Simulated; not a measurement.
VO: relaxation

The command:

```bash
dft run input.yaml --threads 2 --pin off --max-ram 4096MiB --backend cpu --events-out ev --progress --plain --runs-dir out
```

The input file (plane waves):

```yaml
crystal:
  lattice:
    - [4.29987325, 2.14993663, 2.14993663]
    - [2.14993663, 4.29987325, 2.14993663]
    - [2.14993663, 2.14993663, 4.29987325]
  atoms:
    - { symbol: V, position: [0.0, 0.0, 0.0], spin: 3.0 }
    - { symbol: V, position: [0.5, 0.5, 0.5], spin: -3.0 }
    - { symbol: O, position: [0.25, 0.25, 0.25] }
    - { symbol: O, position: [0.75, 0.75, 0.75] }
kpoints:
  mp_grid: { grid: [7, 7, 7], shift: [0, 0, 0] }
magnetization:
  spin_polarized: true
scf:
  occupations: { method: fermi_dirac }
  lower_state_search: "off"
hamiltonian:
  pseudopotentials: { kind: paw }
  xc: r2scan
basis:
  ecutwfc: 500
  fft_grid_basis: typed
relax:
  max_steps: 40
  cell: { p_target: 0.0 }
output:
  forces: true
  stress: true
  eigenvalues: true
  bader: true
  populations: true
  elf: true
  write_potential: true
  volumetric_format: npy
  dos:
    e_range: [-12, 8]
    de: 0.05
    projected: { site_lists: { O: [O], V: [V] } }
  write_density: true
checkpoint:
  read: saved_state
```

Origin of the cell: a known structure type with other elements, at an estimated volume, so it need not be a known compound.

The smearing width isn't typed, so it takes its default of 0.1 eV.

The saved state is a converged single point of the same cell, with its larger moments on V1 up, V2 down.

Steps («new basis» is an SCF on plane waves selected anew at the same cell):

```json
{"step": "1", "ΔF (meV/atom)": "0.0", "max force component (eV/Å)": "0.000", "P (GPa)": "1.84", "volume (Å³)": "39.75", "SCF iterations": "8", "step was": "accepted"}
{"step": "2", "ΔF (meV/atom)": "-44.4", "max force component (eV/Å)": "0.000", "P (GPa)": "-1.88", "volume (Å³)": "39.89", "SCF iterations": "9", "step was": "accepted"}
{"step": "3", "ΔF (meV/atom)": "-53.9", "max force component (eV/Å)": "0.000", "P (GPa)": "-1.95", "volume (Å³)": "39.38", "SCF iterations": "9", "step was": "accepted"}
{"step": "4", "ΔF (meV/atom)": "-54.6", "max force component (eV/Å)": "0.000", "P (GPa)": "-0.82", "volume (Å³)": "39.21", "SCF iterations": "6", "step was": "accepted"}
{"step": "5", "ΔF (meV/atom)": "-54.7", "max force component (eV/Å)": "0.000", "P (GPa)": "0.00", "volume (Å³)": "39.05", "SCF iterations": "6", "step was": "accepted"}
{"step": "6", "ΔF (meV/atom)": "-54.7", "max force component (eV/Å)": "0.000", "P (GPa)": "0.00", "volume (Å³)": "39.05", "SCF iterations": "8", "step was": "new basis"}
```

Step 1, with forces in eV/Å:

```xyz
4
Lattice="4.300 2.150 2.150 2.150 4.300 2.150 2.150 2.150 4.300" Properties=species:S:1:pos:R:3:forces:R:3 pbc="T T T" step=1
V     0.000    0.000    0.000    0.000    0.000    0.000
V     4.300    4.300    4.300    0.000    0.000    0.000
O     2.150    2.150    2.150    0.000    0.000    0.000
O     6.450    6.450    6.450    0.000    0.000    0.000
```

Step 2, with forces in eV/Å:

```xyz
4
Lattice="4.199 1.991 1.991 1.991 4.199 1.991 1.991 1.991 4.199" Properties=species:S:1:pos:R:3:forces:R:3 pbc="T T T" step=2
V     0.000    0.000    0.000    0.000    0.000    0.000
V     4.091    4.091    4.091    0.000    0.000    0.000
O     2.045    2.045    2.045    0.000    0.000    0.000
O     6.136    6.136    6.136    0.000    0.000    0.000
```

Step 3, with forces in eV/Å:

```xyz
4
Lattice="4.104 1.861 1.861 1.861 4.104 1.861 1.861 1.861 4.104" Properties=species:S:1:pos:R:3:forces:R:3 pbc="T T T" step=3
V     0.000    0.000    0.000    0.000    0.000    0.000
V     3.913    3.913    3.913    0.000    0.000    0.000
O     1.957    1.957    1.957    0.000    0.000    0.000
O     5.870    5.870    5.870    0.000    0.000    0.000
```

Step 4, with forces in eV/Å:

```xyz
4
Lattice="4.107 1.873 1.873 1.873 4.107 1.873 1.873 1.873 4.107" Properties=species:S:1:pos:R:3:forces:R:3 pbc="T T T" step=4
V     0.000    0.000    0.000    0.000    0.000    0.000
V     3.926    3.926    3.926    0.000    0.000    0.000
O     1.963    1.963    1.963    0.000    0.000    0.000
O     5.889    5.889    5.889    0.000    0.000    0.000
```

Step 6, with forces in eV/Å:

```xyz
4
Lattice="4.101 1.870 1.870 1.870 4.101 1.870 1.870 1.870 4.101" Properties=species:S:1:pos:R:3:forces:R:3 pbc="T T T" step=6
V     0.000    0.000    0.000    0.000    0.000    0.000
V     3.920    3.920    3.920    0.000    0.000    0.000
O     1.960    1.960    1.960    0.000    0.000    0.000
O     5.880    5.880    5.880    0.000    0.000    0.000
```

- Free energy lowered by: 54.7 meV/atom
- Volume change: -1.77 %
- Final pressure: 0.00 GPa
- Relaxation steps listed: 6
- Site moments at the end (small spheres, which read low): V1 +2.1, V2 -2.1 μB
- Total moment: 0.00 μB

Caveats: the magnetic state was chosen at the start cell and may not be the lowest after relaxing; the relaxation held the start's symmetry, so the end may be a saddle point.

It ran for 76 s on 2 threads of Arm Neoverse V1 (shared host), peak memory 0.72 GiB, from a saved density.
